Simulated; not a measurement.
## Run, CsAuF$_{6}$

input.yaml

```yaml
crystal:
  lattice:
    - [3.862349, 2.229929, 2.512722]
    - [-3.862349, 2.229929, 2.512722]
    - [0.0, -4.459858, 2.512722]
  atoms:
    - { symbol: Cs, position: [0.5, 0.5001, 0.5] }
    - { symbol: Au, position: [0.0, 0.0, 0.0] }
    - { symbol: F, position: [0.2787, 0.2787, 0.9493] }
    - { symbol: F, position: [0.9493, 0.2787, 0.2787] }
    - { symbol: F, position: [0.2787, 0.9493, 0.2787] }
    - { symbol: F, position: [0.0507, 0.7213, 0.7213] }
    - { symbol: F, position: [0.7213, 0.7213, 0.0507] }
    - { symbol: F, position: [0.7213, 0.0507, 0.7213] }
  symmetry: { tolerance: 0.0003 }
kpoints:
  mp_grid: { grid: [5, 5, 5], shift: [0, 0, 0] }
  band_path:
    path:
      - [0.0, 0.0, 0.0]
      - [0.50000003, 3.0e-08, -6.0e-08]
      - [0.50000003, -0.49999997, 0.49999994]
      - [0.37828623, -0.62171377, 0.37828614]
      - [0.3782862, 0.3782862, 0.3782862]
      - [0.0, 0.0, 0.0]
      - [0.50000004, -0.49999996, -9.0e-08]
    npoints: 10
magnetization:
  spin_polarized: false
scf:
  occupations: { method: fermi_dirac, width: 0.0704 }
  lower_state_search: "off"
  max_iter: 200
hamiltonian:
  pseudopotentials: { kind: paw }
  xc: pbe
basis:
  ecutwfc: 420
  fft_grid_basis: typed
output:
  forces: true
  stress: true
  eigenvalues: true
  bader: true
  populations: true
  elf: true
  write_potential: true
  volumetric_format: npy
  dos:
    e_range: [-12, 8]
    de: 0.05
    projected: { site_lists: { Au: [Au], Cs: [Cs], F: [F] } }
checkpoint:
  read: saved_state
```

The run starts from an earlier solution of this cell. 

Output (shortened):

```
SCF iter   1: F=—  Δρ=1.47e-3  dr2=1.34e-3
SCF iter   2: F=—  Δρ=7.49e-4  dr2=2.03e-4
SCF iter   3: F=—  Δρ=4.06e-4  dr2=4.68e-5
SCF iter   4: F=—  Δρ=7.95e-5  dr2=3.94e-6
SCF iter   5: F=—  Δρ=1.40e-5  dr2=2.83e-7
SCF iter   6: F=-23665.4942 eV  Δρ=3.33e-6  dr2=1.35e-8
Free energy (F): -23665.4942 eV
Harris-Foulkes:  -23665.4942 eV  (|F-HF|=2.51e-8)
Internal energy: -23665.4942 eV  (E = F + TS)
E sigma→0 (E₀):  -23665.4942 eV
Entropy (-TS):    0.0000 eV (-0.000 meV/atom)
Fermi energy:    3.3620 eV
--- Forces (eV/Å), atoms counted from 1 ---
  atom   1  Cs     0.0000     0.0000     0.0000
  atom   2  Au     0.0000     0.0000     0.0000
  atom   3  F      0.0000     0.1459    -0.7048
  atom   4  F     -0.1264    -0.0730    -0.7048
  atom   5  F      0.1264    -0.0730    -0.7048
  atom   6  F      0.1264     0.0730     0.7048
  atom   7  F      0.0000    -0.1459     0.7048
  atom   8  F     -0.1264     0.0730     0.7048
--- Stress (GPa, compression-positive) ---
        4.8264       0.0000       0.0000
        0.0000       4.8264       0.0000
        0.0000       0.0000       3.0032
  P = ⅓ Tr σ = 4.2187 GPa (42.187 kbar)
--- Löwdin populations: 8 sites ---
  site symbol       q [e]
     0     Cs      8.1491
     1     Au     16.8287
     2      F      7.4496
     3      F      7.4496
     4      F      7.4496
     5      F      7.4496
     6      F      7.4496
     7      F      7.4496
  spilling = 0.0046 (of n_electrons = 70.0000)
```

Origin: a known structure type with other elements, at an estimated volume, so it need not be a known compound.

Time and hardware: the run behind this (8 atoms in its input) took 56 s of wall time on one thread (processor not recorded). The program was a development build.
